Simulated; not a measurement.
# LuP: a single-point run

Aim: a sound single-point run of LuP. The structure is shown as the input types it.

Program: an electronic-structure code. Level of theory: density functional or hybrid calculation with the settings of its input, plane waves (as first typed). These are calculated values, not measurements.

5 further runs of the same task are left out: 5 that didn't finish.

**1. The structure to begin with**

It takes space group Fm-3m (No. 225, cubic). The conventional cell has a = 5.520 Å, b = 5.520 Å, c = 5.520 Å, α = 90.00°, β = 90.00°, γ = 90.00°. Around Lu (site symmetry m-3m) lie 6 P at 2.76 Å. P (site symmetry m-3m) has 6 Lu at 2.76 Å as nearest neighbours.

Structure file:

```
Lu P
1.0
     0.00000    2.75996    2.75996
     2.75996    0.00000    2.75996
     2.75996    2.75996    0.00000
Lu P
1 1
Direct
  0.00000 0.00000 0.00000
  0.50000 0.50000 0.50000
```

**2. Running it**

Contents of input.yaml:

```yaml
crystal:
  lattice:
    - [0.0, 2.7599572933, 2.7599572933]
    - [2.7599572933, 0.0, 2.7599572933]
    - [2.7599572933, 2.7599572933, 0.0]
  atoms:
    - { symbol: Lu, position: [0.0, 0.0, 0.0] }
    - { symbol: P, position: [0.5, 0.5, 0.5] }
kpoints:
  mp_grid: { grid: [4, 4, 4] }
hamiltonian:
  xc: hse06
scf:
  occupations: { method: fermi_dirac, width: 0.02 }
  n_extra_bands: 4
  max_iter: 63
output:
  forces: true
  stress: true
  eigenvalues: true
basis:
  ecutwfc: 80
```

Run with:

```console
$ dft run input.yaml --threads 4 --pin off --max-ram 3686MiB --backend cpu --events-out ev --progress --plain --runs-dir out
```

**Question.** How will this run end, and is anything wrong with its input?

The run converged and reported no error, with warnings (cutoff below recommended, filled band counts differ across k points, stress exchange threshold loose). It gives a pressure of 384 GPa, which is large; a structure far from rest gives such values too, whatever the setting.

The suspect setting: basis.ecutwfc is 80. The basis cutoff is far too low: the plane waves can't represent the orbitals near the cores. The potentials' recommended cutoff is 420 eV.

To check: delete basis.ecutwfc (the default then holds).

Timing: of two timed runs behind this (inputs of 2 atoms), the shorter took 2.9 s of wall time and the longer 5.6 s, on 4 threads of Arm Neoverse V2. For example: HSE06 single point, 5.6 s. The hosts were shared, so the times are rough. The program was a development build.
